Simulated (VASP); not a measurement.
Crystal: PbS2.

```
Pb S
1.0
     1.91562    1.10599    5.40567
    -1.91562    1.10599    5.40567
     0.00000   -2.21197    5.40567
Pb S
1 2
Direct
  0.99876 0.99876 0.99876
  0.43780 0.43780 0.43780
  0.23010 0.23010 0.23010
```

The cell was built by a generator and needn't be a form met in nature.

Base run:

```yaml
Program: VASP 6.6.1
Functional: r2SCAN
Dispersion: rVV10
Potentials_or_basis: VASP PAW PBE potentials, release 64 (Pb_d, S)
Cutoff: 520 eV
k_mesh: 8 × 8 × 8
Occupations: fermi-dirac, width 0.02 eV
Spin: no spin polarisation
```

Its results: band gap on the k mesh none (metal or under the smearing width); pressure 0.1 GPa; largest force 0.021 eV/Å.

The run is repeated on the same cell with these changes: dispersion from rVV10 to none; further incar settings from ALGO = Normal; EDIFF = 1e-07; NBANDS = 20 to ALGO = Normal; EDIFF = 1e-06; NBANDS = 20. What comes out?

Band gap on the k mesh none (metal or under the smearing width); pressure 1.0 GPa; largest force 0.010 eV/Å.

Caveats: the PAW data sets were made with another functional, which shifts forces and pressure a little; pairwise dispersion overbinds metals, which lowers pressure and volume (some runs).

Time and hardware: of two timed runs behind this (inputs of 3 atoms), the shorter needed 9.7 min of wall time and the longer 11 min, on one MPI rank of AMD EPYC 9R45 (Zen 5). For example: r2SCAN single point, 9.7 min. Launch command: `mpirun -np 1 vasp_std > vasp.out`. The hosts were shared with other jobs, which can slow a run.
